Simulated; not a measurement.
Gaps and volumes of ordered In(N,Sb) (zincblende)

Small ordered supercells, each relaxed with r2SCAN; x is the share of Sb. They stand for particular orderings, not for the random alloy. No magnetic order and no zero-point or thermal terms; whether a cell exists isn't addressed.

In4SbN3 (I-42m, 8 atoms):
```
N In Sb
1.0
    -2.73254    2.73254    5.16775
     2.73254   -2.73254    5.16775
     2.73254    2.73254   -5.16775
N In Sb
3 4 1
Cartesian
  2.7325 0.0000 2.5839
  0.0000 0.0000 5.1677
  0.0000 2.7325 2.5839
  -1.1437 1.1437 6.6415
  1.5889 1.5889 -1.4737
  1.1437 -1.1437 6.6415
  1.1437 1.1437 3.6940
  0.0000 0.0000 0.0000
```

In2SbN (P-4m2, 4 atoms):
```
N In Sb
1.0
     3.85324    0.00000    0.00000
     0.00000    3.85324    0.00000
     0.00000    0.00000    6.45929
N In Sb
1 2 1
Direct
  0.00000 0.00000 0.00000
  0.00000 0.50000 0.82837
  0.50000 0.00000 0.17163
  0.50000 0.50000 0.50000
```

In3Sb2N (Imm2, 6 atoms):
```
N In Sb
1.0
    -2.10563    6.45315    2.99842
     2.10563   -6.45315    2.99842
     2.10563    6.45315   -2.99842
N In Sb
1 3 2
Direct
  0.00398 0.00398 0.00000
  0.17369 0.67369 0.50000
  0.65813 0.79461 0.86352
  0.93109 0.79461 0.13648
  0.32824 0.99155 0.33668
  0.65487 0.99155 0.66332
```

In4Sb3N (P-43m, 8 atoms):
```
N In Sb
1.0
     6.15873    0.00000    0.00000
     0.00000    6.15873    0.00000
     0.00000    0.00000    6.15873
N In Sb
1 4 3
Direct
  0.00000 0.00000 0.00000
  0.78793 0.78793 0.78793
  0.21207 0.21207 0.78793
  0.21207 0.78793 0.21207
  0.78793 0.21207 0.21207
  0.50000 0.50000 0.00000
  0.50000 0.00000 0.50000
  0.00000 0.50000 0.50000
```

d is direct, i indirect.
```json
{"cell": "In4SbN3 (I-42m, 8 atoms)", "x": "0.250", "volume (Å³/atom)": "19.29", "gap, PBE (eV)": "0", "gap, r2SCAN (eV)": "0", "gap, PBE+SOC (eV)": "0.04 d (Γ)"}
{"cell": "In2SbN (P-4m2, 4 atoms)", "x": "0.500", "volume (Å³/atom)": "23.98", "gap, PBE (eV)": "none (overlap 1.29)", "gap, r2SCAN (eV)": "none (overlap 1.16)", "gap, PBE+SOC (eV)": "none (overlap 1.24)"}
{"cell": "In3Sb2N (Imm2, 6 atoms)", "x": "0.667", "volume (Å³/atom)": "27.16", "gap, PBE (eV)": "none (overlap 0.29)", "gap, r2SCAN (eV)": "none (overlap 0.40)", "gap, PBE+SOC (eV)": "none (overlap 0.21)"}
{"cell": "In4Sb3N (P-43m, 8 atoms)", "x": "0.750", "volume (Å³/atom)": "29.20", "gap, PBE (eV)": "none (overlap 0.41)", "gap, r2SCAN (eV)": "none (overlap 0.38)", "gap, PBE+SOC (eV)": "none (overlap 0.53)"}
```

Only the levels marked +SOC include spin-orbit coupling.

Where bands overlap the cell is a metal at that level, and these k meshes limit energies, forces and stress.

Run times: 20 timed runs behind this (inputs of 4 to 8 atoms) took 13 s to 3.6 min of wall time each (median 44 s), on 2 to 4 threads of various AMD EPYC and Arm Neoverse processors, plus one NVIDIA H100 GPU for one of the runs. Among them: PBE band structure (4 runs), 13 to 29 s each on 2 to 4 threads; r2SCAN single point (4 runs), 13 to 38 s each on 2 to 4 threads; r2SCAN relaxation (4 runs), 44 s to 2.2 min each on 2 to 4 threads; PBE relaxation (4 runs), 44 s to 2.6 min each on 2 to 4 threads. Launch command of the longest: `dft run input.yaml --threads 4 --pin off --max-ram 6451MiB --backend cpu --events-out ev --progress --plain --runs-dir out`. This isn't a like-for-like benchmark. The hosts were shared, so the times are rough. The program was a development build.
